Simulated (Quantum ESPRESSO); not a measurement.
# TePd (P-6m2) in Quantum ESPRESSO: reference runs

Aim: a first look at TePd with PBE, on the cell as given and on a disturbed one.

Everything below comes from runs of Quantum ESPRESSO 7.5. Logs are shortened: lines on timing, memory, paths and dates and some standing lists are left out, and cuts for length are marked.

## Step 1: The crystal as given

The structure is hexagonal, space group P-6m2 (No. 187). Conventional cell: a = 4.035 Å, b = 4.035 Å, c = 3.938 Å, α = 90.00°, β = 90.00°, γ = 120.00°. Around Pd (site symmetry -6m2) lie 6 Te at 3.05 Å. Te (site symmetry -6m2) is surrounded by 6 Pd at 3.05 Å.

Measurements of this composition are mostly on another form, of space group No. 194.

## Step 2: Single point, PBE

pw.in reads:

```
&CONTROL
  calculation = 'scf'
  prefix = 'pwscf'
  outdir = './tmp'
  pseudo_dir = './pseudo'
  tprnfor = .true.
  tstress = .true.
  disk_io = 'low'
/
&SYSTEM
  ibrav = 0
  celldm(1) = 8
  nat = 2
  ntyp = 2
  ecutwfc = 60
  ecutrho = 440
  nbnd = 19
  occupations = 'smearing'
  smearing = 'fd'
  degauss = 0.00367493
/
&ELECTRONS
  conv_thr = 4d-10
  electron_maxstep = 120
  mixing_beta = 0.5
/
ATOMIC_SPECIES
Pd   106.4200 Pd_ONCV_PBE-1.0.oncvpsp.upf
Te   127.6000 Te_pbe_v1.uspp.F.UPF
CELL_PARAMETERS alat
  0.9530768372269   0.0000000000000   0.0000000000000
 -0.4765384186135   0.8253887516333   0.0000000000000
  0.0000000000000   0.0000000000000   0.9301557726949
ATOMIC_POSITIONS crystal
Pd     0.0000000000    0.0000000000    0.0000000000
Te     0.6666666667    0.3333333333    0.5000000000
K_POINTS automatic
8 8 7 0 0 0
```

pp_density.in reads:

```
&INPUTPP
  prefix = 'pwscf'
  outdir = './tmp'
  filplot = 'density.dat'
  plot_num = 0
/
&PLOT
  nfile = 1
  filepp(1) = 'density.dat'
  iflag = 3
  output_format = 6
  fileout = 'density.cube'
/
```

pp_potential.in reads:

```
&INPUTPP
  prefix = 'pwscf'
  outdir = './tmp'
  filplot = 'potential.dat'
  plot_num = 11
/
&PLOT
  nfile = 1
  filepp(1) = 'potential.dat'
  iflag = 3
  output_format = 6
  fileout = 'potential.cube'
/
```

Potentials or basis: SSSP 1.3 efficiency PBE.

Command:

```bash
$ OMP_NUM_THREADS=1 pw.x -in pw.in > pw.out
$ OMP_NUM_THREADS=1 pp.x -in pp_density.in > pp_density.out
$ OMP_NUM_THREADS=1 pp.x -in pp_potential.in > pp_potential.out
```

pw.out:

```text
This program is part of the open-source Quantum ESPRESSO suite
     for quantum simulation of materials; please cite
[... 9 lines left out ...]
     --------------------
     sticks:   dense  smooth     PW     G-vecs:    dense   smooth      PW
     Sum        1765     955    283                58453    23515    3745

     Using Slab Decomposition

     bravais-lattice index     =            0
     lattice parameter (alat)  =       8.0000  a.u.
     unit-cell volume          =     374.6382 (a.u.)^3
     number of atoms/cell      =            2
     number of atomic types    =            2
     number of electrons       =        24.00
     number of Kohn-Sham states=           19
     kinetic-energy cutoff     =      60.0000  Ry
     charge density cutoff     =     440.0000  Ry
     scf convergence threshold =      4.0E-10
     mixing beta               =       0.5000
     number of iterations used =            8  plain     mixing
     Exchange-correlation= SLA  PW   PBE  PBE
                           (   1   4   3   4   0   0   0)

     celldm(1)=   8.000000  celldm(2)=   0.000000  celldm(3)=   0.000000
     celldm(4)=   0.000000  celldm(5)=   0.000000  celldm(6)=   0.000000

     crystal axes: (cart. coord. in units of alat)
               a(1) = (   0.953077   0.000000   0.000000 )
               a(2) = (  -0.476538   0.825389   0.000000 )
               a(3) = (   0.000000   0.000000   0.930156 )

     reciprocal axes: (cart. coord. in units 2 pi/alat)
               b(1) = (  1.049233  0.605775 -0.000000 )
               b(2) = (  0.000000  1.211550  0.000000 )
               b(3) = (  0.000000 -0.000000  1.075089 )

     PseudoPot. # 1 for Pd read from file:
     Pd_ONCV_PBE-1.0.oncvpsp.upf
     Pseudo is Norm-conserving, Zval = 18.0
     Generated using ONCVPSP code by D. R. Hamann
     Using radial grid of 1410 points,  6 beta functions with:
                l(1) =   0
                l(2) =   0
                l(3) =   1
                l(4) =   1
                l(5) =   2
                l(6) =   2

     PseudoPot. # 2 for Te read from file:
     Te_pbe_v1.uspp.F.UPF
     Pseudo is Ultrasoft + core correction, Zval =  6.0
     Generated by new atomic code, or converted to UPF format
     Using radial grid of  891 points,  5 beta functions with:
                l(1) =   0
                l(2) =   0
                l(3) =   1
                l(4) =   1
                l(5) =   2
     Q(r) pseudized with  6 coefficients,  rinner =    1.800   1.800   1.800
                                                       1.800   1.800

     atomic species   valence    mass     pseudopotential
     Pd               18.00   106.42000     Pd( 1.00)
     Te                6.00   127.60000     Te( 1.00)

     12 Sym. Ops. (no inversion) found

   Cartesian axes

     site n.     atom                  positions (alat units)
         1        Pd     tau(   1) = (   0.0000000   0.0000000   0.0000000  )
         2        Te     tau(   2) = (   0.4765384   0.2751296   0.4650779  )

     number of k points=    40  Fermi-Dirac smearing, width (Ry)=  0.0037
                       cart. coord. in units 2pi/alat
        k(    1) = (   0.0000000   0.0000000   0.0000000), wk =   0.0044643
        k(    2) = (   0.0000000   0.0000000   0.1535841), wk =   0.0089286
        k(    3) = (   0.0000000   0.0000000   0.3071682), wk =   0.0089286
        k(    4) = (   0.0000000   0.0000000   0.4607523), wk =   0.0089286
        k(    5) = (   0.0000000   0.1514438   0.0000000), wk =   0.0267857
        k(    6) = (   0.0000000   0.1514438   0.1535841), wk =   0.0535714
[... 32 lines left out ...]
        k(   39) = (   0.2623083   0.6057752   0.3071682), wk =   0.0535714
        k(   40) = (   0.2623083   0.6057752   0.4607523), wk =   0.0535714

     Dense  grid:    58453 G-vectors     FFT dimensions: (  54,  54,  50)

     Smooth grid:    23515 G-vectors     FFT dimensions: (  40,  40,  40)

     Initial potential from superposition of free atoms

     starting charge      23.9994, renormalised to      24.0000
     Starting wfcs are   14 randomized atomic wfcs +    5 random wfcs

     Self-consistent Calculation

     iteration #  1     ecut=    60.00 Ry     beta= 0.50
     Davidson diagonalization with overlap
     ethr =  1.00E-02,  avg # of iterations =  4.5

     total energy              =    -279.38285611 Ry
     estimated scf accuracy    <       0.65665071 Ry

     iteration #  2     ecut=    60.00 Ry     beta= 0.50
     Davidson diagonalization with overlap
     ethr =  2.74E-03,  avg # of iterations =  2.0

     total energy              =    -279.43570097 Ry
     estimated scf accuracy    <       1.57910837 Ry

     iteration #  3     ecut=    60.00 Ry     beta= 0.50
     Davidson diagonalization with overlap
     ethr =  2.74E-03,  avg # of iterations =  2.0

     total energy              =    -279.68496546 Ry
     estimated scf accuracy    <       0.01821532 Ry

     iteration #  4     ecut=    60.00 Ry     beta= 0.50
     Davidson diagonalization with overlap
     ethr =  7.59E-05,  avg # of iterations =  2.3

     total energy              =    -279.68921651 Ry
     estimated scf accuracy    <       0.00115326 Ry

     iteration #  5     ecut=    60.00 Ry     beta= 0.50
     Davidson diagonalization with overlap
     ethr =  4.81E-06,  avg # of iterations =  5.1
[... 22 lines left out ...]
     total energy              =    -279.68909982 Ry
     estimated scf accuracy    <       0.00000009 Ry

     iteration #  9     ecut=    60.00 Ry     beta= 0.50
     Davidson diagonalization with overlap
     ethr =  3.63E-10,  avg # of iterations =  2.7

     total energy              =    -279.68909982 Ry
     estimated scf accuracy    <       0.00000009 Ry

     iteration # 10     ecut=    60.00 Ry     beta= 0.50
     Davidson diagonalization with overlap
     ethr =  3.63E-10,  avg # of iterations =  1.1

     total energy              =    -279.68909983 Ry
     estimated scf accuracy    <          9.7E-10 Ry

     iteration # 11     ecut=    60.00 Ry     beta= 0.50
     Davidson diagonalization with overlap
     ethr =  4.04E-12,  avg # of iterations =  3.0

     End of self-consistent calculation

          k = 0.0000 0.0000 0.0000 (  2935 PWs)   bands (ev):

   -75.4699 -41.2581 -41.1428 -41.1428  -3.5273   5.7680   5.7680   5.8659
     6.4900   6.4900   7.2836   9.1060   9.1060   9.9836  14.4784  15.0557
    15.0557  18.6240  20.2630

          k = 0.0000 0.0000 0.1536 (  2941 PWs)   bands (ev):

   -75.4699 -41.2586 -41.1427 -41.1427  -3.4158   5.4863   5.8080   5.8080
     6.4153   6.4153   6.6854   9.1600   9.1600  10.9850  15.0153  15.2526
    15.2526  18.4028  19.5971

          k = 0.0000 0.0000 0.3072 (  2922 PWs)   bands (ev):

   -75.4698 -41.2596 -41.1427 -41.1427  -3.1362   4.2379   5.8598   5.8598
     6.3192   6.3192   6.6495   9.2287   9.2287  12.2415  15.7965  15.8646
    15.8646  18.1438  19.1916

          k = 0.0000 0.0000 0.4608 (  2988 PWs)   bands (ev):

   -75.4698 -41.2605 -41.1426 -41.1426  -2.8726   3.3345   5.8359   5.8359
     6.3371   6.3371   6.8017   9.2351   9.2351  13.1966  14.8983  16.8454
    16.8454  18.1393  18.1395

          k = 0.0000 0.1514 0.0000 (  2945 PWs)   bands (ev):

   -75.4699 -41.2581 -41.1431 -41.1429  -3.4181   5.4609   5.8340   5.9712
     6.1763   6.4778   7.7440   8.1472   8.8312  10.8492  14.3572  15.1258
    15.6265  18.7947  19.7719
[... 45 lines left out ...]
   -75.4698 -41.2579 -41.1448 -41.1433  -2.7904   3.8895   5.5565   6.0594
     6.2845   6.4197   7.0521   7.6722   9.2254  11.5460  14.0993  16.0071
    16.3129  18.6219  20.5549

          k = 0.0000 0.4543 0.1536 (  2930 PWs)   bands (ev):

   -75.4698 -41.2583 -41.1448 -41.1433  -2.7088   4.0018   5.3644   5.9178
     6.1986   6.6030   7.0258   8.0224   8.4051  12.2393  13.4068  15.5588
    17.5587  17.9407  20.0689

          k = 0.0000 0.4543 0.3072 (  2940 PWs)   bands (ev):

   -75.4698 -41.2594 -41.1447 -41.1432  -2.5106   4.2218   4.9697   5.5360
     6.4127   6.6917   6.8910   7.6909   8.7561  11.4766  13.2016  15.8619
    16.5168  18.9537  19.7108

          k = 0.0000 0.4543 0.4608 (  2935 PWs)   bands (ev):

   -75.4698 -41.2602 -41.1446 -41.1431  -2.3332   4.1869   4.7829   5.3250
     6.5656   6.7296   6.9159   7.4490   9.3906  10.3996  13.5130  14.7083
    16.1891  19.5731  21.1084

          k = 0.0000-0.6058 0.0000 (  2938 PWs)   bands (ev):

   -75.4698 -41.2578 -41.1452 -41.1434  -2.6300   3.5273   5.4769   6.0214
     6.4078   6.4555   7.0331   7.3918   9.5337  11.5432  14.2316  15.5531
    16.0513  19.1679  21.3778

          k = 0.0000-0.6058 0.1536 (  2932 PWs)   bands (ev):

   -75.4698 -41.2583 -41.1452 -41.1434  -2.5564   3.6563   5.3239   5.9094
     6.1913   6.7122   6.9809   7.8148   8.6649  12.1765  13.0273  15.4941
    17.6188  18.1548  20.2031

          k = 0.0000-0.6058 0.3072 (  2946 PWs)   bands (ev):

   -75.4698 -41.2593 -41.1451 -41.1433  -2.3790   3.9631   4.9857   5.4780
     6.5101   6.7820   6.8345   7.8318   8.6650  10.8675  12.9892  15.7071
    16.4187  19.5986  20.4211

          k = 0.0000-0.6058 0.4608 (  2940 PWs)   bands (ev):

   -75.4698 -41.2602 -41.1450 -41.1432  -2.2221   4.2440   4.5971   5.2489
     6.7978   6.8066   6.9299   7.4572   9.4031   9.5534  13.2506  14.4327
    16.1021  21.0291  22.0933

          k = 0.1312 0.2272 0.0000 (  2933 PWs)   bands (ev):

   -75.4698 -41.2580 -41.1437 -41.1431  -3.2181   4.9853   5.8902   5.9200
     6.0668   6.4485   7.5013   8.2754   8.3098  11.5346  14.3054  15.2118
    16.7855  17.6144  21.0158

          k = 0.1312 0.2272 0.1536 (  2941 PWs)   bands (ev):

   -75.4698 -41.2585 -41.1437 -41.1430  -3.1180   5.0792   5.4246   5.8761
     6.1844   6.4246   7.3306   7.9264   8.4997  12.4167  14.3660  15.4566
    16.1970  17.5549  19.1512

          k = 0.1312 0.2272 0.3072 (  2944 PWs)   bands (ev):

   -75.4698 -41.2595 -41.1436 -41.1430  -2.8702   4.4676   5.3204   5.7082
     6.2770   6.4645   6.9064   7.9403   8.9163  13.0197  14.7301  14.9151
    16.5480  17.4110  18.8306

          k = 0.1312 0.2272 0.4608 (  2958 PWs)   bands (ev):

   -75.4698 -41.2604 -41.1435 -41.1429  -2.6413   3.7334   5.4262   5.6365
     6.3016   6.5245   6.8707   7.9384   9.2533  12.7274  14.6692  15.0673
    16.1551  17.7008  19.2305

          k = 0.1312 0.3786 0.0000 (  2941 PWs)   bands (ev):
[... 73 lines left out ...]
   -75.4698 -41.2578 -41.1448 -41.1442  -2.5258   3.8734   5.1987   5.4987
     6.2849   6.5853   6.8028   6.9097   9.7989  13.6687  14.7567  15.6838
    15.7781  17.9864  18.6330

          k = 0.2623 0.6058 0.1536 (  2936 PWs)   bands (ev):

   -75.4698 -41.2582 -41.1448 -41.1441  -2.4569   4.0409   4.9983   5.3328
     6.3824   6.7819   6.9180   6.9749   9.0988  13.0950  14.3836  15.5392
    16.0390  17.6142  19.6602

          k = 0.2623 0.6058 0.3072 (  2929 PWs)   bands (ev):

   -75.4698 -41.2593 -41.1447 -41.1440  -2.2911   4.3438   4.8734   4.9285
     6.4890   6.8701   6.9474   7.6742   8.2683  11.1595  13.0088  15.8051
    17.8747  17.9869  20.2586

          k = 0.2623 0.6058 0.4608 (  2932 PWs)   bands (ev):

   -75.4697 -41.2601 -41.1446 -41.1439  -2.1449   4.3434   4.4865   5.3461
     6.5427   6.8379   6.9733   7.7350   8.6660   9.8475  11.6372  15.8975
    18.1784  19.6561  21.2309

     the Fermi energy is     8.3488 ev

!    total energy              =    -279.68909983 Ry
     estimated scf accuracy    <          5.1E-11 Ry
     smearing contrib. (-TS)   =      -0.00113933 Ry
     internal energy E=F+TS    =    -279.68796050 Ry

     The total energy is F=E-TS. E is the sum of the following terms:
     one-electron contribution =    -167.28465938 Ry
     hartree contribution      =      90.72489307 Ry
     xc contribution           =     -39.08482125 Ry
     ewald contribution        =    -164.04337294 Ry

     convergence has been achieved in  11 iterations

     Forces acting on atoms (cartesian axes, Ry/au):

     atom    1 type  1   force =     0.00000000   -0.00000000    0.00000000
     atom    2 type  2   force =     0.00000000    0.00000000    0.00000000

     Total force =     0.000000     Total SCF correction =     0.000000

     Computing stress (Cartesian axis) and pressure

          total   stress  (Ry/bohr**3)                   (kbar)     P=     -109.99
  -0.00063925  -0.00000000  -0.00000000          -94.04       -0.00       -0.00
  -0.00000000  -0.00063925   0.00000000           -0.00      -94.04        0.00
  -0.00000000   0.00000000  -0.00096450           -0.00        0.00     -141.88

=------------------------------------------------------------------------------=
   JOB DONE.
=------------------------------------------------------------------------------=
```

Wall time 42 s (1 thread of Arm Neoverse V1, shared host); peak memory 0.19 GiB.

What came out:

| Property | Result |
| --- | --- |
| Free energy | -3805.3641 eV |
| Pressure | -11.0 GPa |
| Band gap on the k mesh | none (metal or under the smearing width) |

Stress tensor (GPa, compression positive):
```
 -9.40   0.00   0.00
  0.00  -9.40   0.00
  0.00   0.00 -14.19
```

Spin-orbit coupling is left out, which matters for the levels of Te.

## Step 3: Single point, PBE (atoms moved at random, drawn with an rms of 0.05 Å)

pw.in reads:

```
&CONTROL
  calculation = 'scf'
  prefix = 'pwscf'
  outdir = './tmp'
  pseudo_dir = './pseudo'
  tprnfor = .true.
  tstress = .true.
  disk_io = 'nowf'
/
&SYSTEM
  ibrav = 0
  nat = 2
  ntyp = 2
  ecutwfc = 60
  ecutrho = 440
  nbnd = 19
  occupations = 'smearing'
  smearing = 'fd'
  degauss = 0.00367493
/
&ELECTRONS
  conv_thr = 4d-10
  electron_maxstep = 120
  mixing_beta = 0.5
/
ATOMIC_SPECIES
Pd   106.4200 Pd_ONCV_PBE-1.0.oncvpsp.upf
Te   127.6000 Te_pbe_v1.uspp.F.UPF
CELL_PARAMETERS angstrom
   4.0347723400    0.0000000000    0.0000000000
  -2.0173861700    3.4942153400    0.0000000000
   0.0000000000    0.0000000000    3.9377379000
ATOMIC_POSITIONS crystal
Pd     0.0083410000    0.0032350000   -0.0134340000
Te     0.6516290000    0.3294690000    0.5053500000
K_POINTS automatic
8 8 7 0 0 0
```

Potentials or basis: SSSP 1.3 efficiency PBE.

Command:

```bash
$ OMP_NUM_THREADS=1 pw.x -in pw.in > pw.out
```

pw.out:

```text
This program is part of the open-source Quantum ESPRESSO suite
     for quantum simulation of materials; please cite
[... 6 lines left out ...]
     --------------------
     sticks:   dense  smooth     PW     G-vecs:    dense   smooth      PW
     Sum        1765     955    283                58453    23515    3745

     Using Slab Decomposition

     bravais-lattice index     =            0
     lattice parameter (alat)  =       7.6246  a.u.
     unit-cell volume          =     374.6382 (a.u.)^3
     number of atoms/cell      =            2
     number of atomic types    =            2
     number of electrons       =        24.00
     number of Kohn-Sham states=           19
     kinetic-energy cutoff     =      60.0000  Ry
     charge density cutoff     =     440.0000  Ry
     scf convergence threshold =      4.0E-10
     mixing beta               =       0.5000
     number of iterations used =            8  plain     mixing
[... 104 lines left out ...]

     iteration #  6     ecut=    60.00 Ry     beta= 0.50
     Davidson diagonalization with overlap
     ethr =  3.63E-06,  avg # of iterations =  1.2
[... 32 lines left out ...]
     iteration # 11     ecut=    60.00 Ry     beta= 0.50
     Davidson diagonalization with overlap
     ethr =  3.09E-12,  avg # of iterations =  1.6

     End of self-consistent calculation

     Number of k-points >= 100: set verbosity='high' to print the bands.

     the Fermi energy is     8.3578 ev

!    total energy              =    -279.68953222 Ry
     estimated scf accuracy    <          1.1E-11 Ry
     smearing contrib. (-TS)   =      -0.00108362 Ry
     internal energy E=F+TS    =    -279.68844861 Ry

     The total energy is F=E-TS. E is the sum of the following terms:
     one-electron contribution =    -167.39183007 Ry
     hartree contribution      =      90.77491802 Ry
     xc contribution           =     -39.08721594 Ry
     ewald contribution        =    -163.98432061 Ry

     convergence has been achieved in  11 iterations

     Forces acting on atoms (cartesian axes, Ry/au):

     atom    1 type  1   force =     0.00153438    0.00056510   -0.00393769
     atom    2 type  2   force =    -0.00153438   -0.00056510    0.00393769

     Total force =     0.006030     Total SCF correction =     0.000001

     Computing stress (Cartesian axis) and pressure

          total   stress  (Ry/bohr**3)                   (kbar)     P=     -108.38
  -0.00063832  -0.00003410  -0.00001008          -93.90       -5.02       -1.48
  -0.00003410  -0.00062086  -0.00000382           -5.02      -91.33       -0.56
  -0.00001008  -0.00000382  -0.00095098           -1.48       -0.56     -139.89

=------------------------------------------------------------------------------=
   JOB DONE.
=------------------------------------------------------------------------------=
```

It took 3.4 min on 1 thread of Arm Neoverse V1, shared host; peak memory 0.35 GiB.

What came out:

* Free energy: -3805.3699 eV
* Pressure: -10.8 GPa
* Largest force: 0.110 eV/Å
* Band gap on the k mesh: none (metal or under the smearing width)

Forces in eV/Å, atoms in the order of the input:
```
Pd   0.039  0.015 -0.101
Te  -0.039 -0.015  0.101
```

Levels at points of the mesh, in eV from the Fermi level:
```
            k point  band 9  band 10  band 11  band 12  band 13  band 14  band 15  band 16
 (0.00, 0.00, 0.00)   -1.94    -1.83    -1.03     0.66     0.84     1.64     6.09     6.59
(0.00, -0.50, 0.00)   -2.04    -1.84    -1.32    -0.92     1.13     3.17     5.89     7.19
(0.50, -0.50, 0.00)   -2.07    -1.86    -1.31    -0.92     1.08     3.15     5.91     7.24
(-0.50, 0.00, 0.00)   -1.98    -1.79    -1.36    -1.00     1.30     3.26     5.85     7.05
```
